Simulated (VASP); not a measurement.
Crystal: Re (an interface model).

```
CELL_PARAMETERS angstrom
2.77576 0.00000 0.00000
-1.38788 2.40388 0.00000
0.00000 0.00000 17.90166
ATOMIC_POSITIONS crystal
Re 0.00000 0.00000 0.00000
Re 0.33333 0.66667 0.12500
Re 0.00000 0.00000 0.25000
Re 0.33333 0.66667 0.37500
Re 0.66667 0.33333 0.50000
Re 0.33333 0.66667 0.62500
Re 0.66667 0.33333 0.75000
Re 0.33333 0.66667 0.87500
```

The cell was built by a generator and needn't be a form met in nature.

Base run:

- Program: VASP 6.6.1
- Functional: PBE
- Potentials or basis: VASP PAW PBE potentials, release 64 (Re)
- Cutoff: 520 eV
- k mesh: 19 × 19 × 5
- Occupations: methfessel-paxton, width 0.1 eV
- Spin: no spin polarisation

Its results: band gap on the k mesh none (metal or under the smearing width); pressure -0.1 GPa; largest force 0.006 eV/Å.

**Question.** After a change of settings the same cell gave: band gap on the k mesh none (metal or under the smearing width); pressure -7.2 GPa; largest force 0.006 eV/Å. Which change was it?
A. occupations from methfessel-paxton, width 0.1 eV to gaussian, width 0.6 eV
B. k mesh from 19 × 19 × 5 to 6 × 6 × 2
C. dispersion from none to D3(BJ)

**Answer.** C.

Dispersion adds attraction, which lowers the pressure at fixed volume and, as a term added to the energy, leaves the levels alone.

Wall-clock times with 8 atoms in the input: PBE+D3(BJ) single point, 3.1 min; PBE single point (4 runs), 34 s to 7.7 min each. They ran on 4 MPI ranks of Intel Xeon Platinum 8488C (Sapphire Rapids). Launch command: `mpirun -np 4 vasp_std > vasp.out`. Each time covers all that its run computed. The hosts were shared with other jobs, which can slow a run.
